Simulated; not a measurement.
# GdTl3 (AuCu3 type): zero-pressure volume and bulk modulus with r²SCAN + rVV10

One table from this session's results is given with a row withheld; the runs are named, their logs left out.

Method: DFT r²SCAN + rVV10 with U = 4 eV on Gd 4f, scalar-relativistic, plane waves, PAW.

2 further runs of the same task are left out: 1 that didn't finish, 1 set aside as unsound or not needed.

## The system as given

Symmetry: Pm-3m, No. 221, cubic system. The conventional cell has a = 4.690 Å, b = 4.690 Å, c = 4.690 Å, α = 90.00°, β = 90.00°, γ = 90.00°. Around Gd (site symmetry m-3m) lie 12 Tl at 3.32 Å. Around Tl (site symmetry 4/mmm) lie 4 Gd at 3.32 Å and 8 Tl at 3.32 Å.

Structure file:

```xyz
4
Lattice="4.6900 0.0000 0.0000 0.0000 4.6900 0.0000 0.0000 0.0000 4.6900" Properties=species:S:1:pos:R:3 pbc="T T T"
Gd    0.0000    0.0000    0.0000
Tl    0.0000    2.3450    2.3450
Tl    2.3450    2.3450    0.0000
Tl    2.3450    0.0000    2.3450
```

An earlier run on this cell at PBE+U (U_eff = 6 eV on Gd 4f) gave 4.01 GPa at 25.790 Å³/atom (6×6×6 mesh), metallic, moments in the atoms' spheres Gd 7.18 μB. The cell is compressed at this level.

The first run:

The input, input.yaml:

```yaml
crystal:
  lattice:
    - [4.6899983482, 0.0, 0.0]
    - [0.0, 4.6899983482, 0.0]
    - [0.0, 0.0, 4.6899983482]
  atoms:
    - { symbol: Gd, position: [0.0, 0.0, 0.0], spin: 7.9 }
    - { symbol: Tl, position: [0.0, 0.5, 0.5] }
    - { symbol: Tl, position: [0.5, 0.5, 0.0] }
    - { symbol: Tl, position: [0.5, 0.0, 0.5] }
basis:
  ecutwfc: 500
  ecutrho_ratio: 4
kpoints:
  mp_grid: { grid: [6, 6, 6] }
hamiltonian:
  xc: r2scan
  dispersion: rvv10
  hubbard: { sites: [{ species: Gd, l: f, u_eff: 4.0 }] }
scf:
  occupations: { method: gaussian, width: 0.05 }
  lower_state_search: "off"
output:
  forces: true
  stress: true
  eigenvalues: true
  populations: true
  hubbard: { sites: [{ species: Gd, l: f }] }
magnetization:
  spin_polarized: true
checkpoint:
  read: start.run
  write: ck
  compress: false
  write_wavefunctions: false
  write_every: 100000
```

start.run holds the state of a PBE+U run on this cell.

Command:

```
$ dft run input.yaml --threads 4 --pin off --max-ram 6144MiB --backend cpu --events-out ev --progress --plain --runs-dir out
```

Steps of the session up to this table: At the given cell; Stepping to 25.946 Å³/atom; Stepping to 26.175 Å³/atom; Volume × 0.98 of the new zero; Volume × 1.02 of the new zero; Volume × 0.96 of the new zero; Volume × 1.04 of the new zero.

One table of the session follows, with a row left open; its other results are not shown here.

It belongs to the step «Energy and pressure against volume». 

| volume (Å³/atom) | energy (meV/atom) | pressure (GPa) |
| --- | --- | --- |
| 25.128 | 8.27 | 2.67 |
| 25.652 | 1.95 | 1.25 |
| 26.175 | 0.00 | 0.00 |
| 26.699 | ? | ? |
| 27.222 | 7.18 | -2.09 |

Estimate the missing values for volume (Å³/atom) = 26.699.

Worked estimate for «energy (meV/atom)». A straight line through the neighbours (26.175, 0.00) and (27.222, 7.18) gives 0.00 + (7.18 − 0.00) × (26.699 − 26.175) / (27.222 − 26.175) = 3.59; a parabola fitted to 3 rows on both sides gives 1.75.

As computed: energy (meV/atom): 1.89; pressure (GPa): -1.11. In «energy (meV/atom)» the line misses by +1.70 and the parabola by -0.14.

Caveats from the session: Warnings in the runs' records: filled band counts differ across k points, stability check not made.

Time and hardware: 8 of the runs behind this (inputs of 4 atoms) took 6.6 to 41 s of wall time each (median 38 s), on 4 threads of AMD EPYC (Zen 3). Of these: PBE+U single point, 6.6 s. The hosts were shared with other jobs. The program was a development build.
